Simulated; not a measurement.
This input for LuN (zincblende structure) was spoiled on purpose:

```yaml
crystal:
  lattice:
    - [0.0, 2.5670744584, 2.5670744584]
    - [2.5670744584, 0.0, 2.5670744584]
    - [2.5670744584, 2.5670744584, 0.0]
  atoms:
    - { symbol: Lu, position: [0.0, 0.0, 0.0] }
    - { symbol: "N", position: [0.25, 0.25, 0.25] }
basis:
  ecutwfc: 420
  ecutrho_ratio: 4
kpoints:
  mp_grid: { grid: [12, 12, 12] }
hamiltonian:
  xc: pbe
scf:
  max_iter: 100
output:
  forces: true
  stress: true
```

Launched as:
```sh
dft run input.yaml --threads 2 --pin off --max-ram 2662MiB --backend cpu --events-out ev --progress --plain --runs-dir out
```

Question: What is wrong with it?

Answer: No occupation method. Against the sound input: scf.occupations: {"method": "gaussian", "width": 0.05} → null (the cap on iterations is only a precaution).

What the program printed:

```
Error: YAML parse error: `scf.occupations.method` is required: fixed only where the cell keeps a band gap throughout the run, explicit beside scf.occupations.values (under evaluate: without them), else a smearing such as fermi_dirac (scf.occupations.width is optional; its entry in the input reference gives the default)
```

The input was refused before any iteration. Cost: 0.02 s on 2 threads of Arm Neoverse V1 (shared host), peak memory 0.022 GiB. The run before the change (PBE, 420 eV, 12×12×12 mesh) gave:

```tsv
run	P (GPa)	gap on the mesh (eV)	cell moment (μB)	largest force component (eV/Å)
sound	0.0	2.12	–	0.000
```

This is a trial structure; measured cells of the compound in the Crystallography Open Database are in space group Fm-3m (rock salt).

Of that run: Semilocal functionals underestimate band gaps, commonly by a third or more.
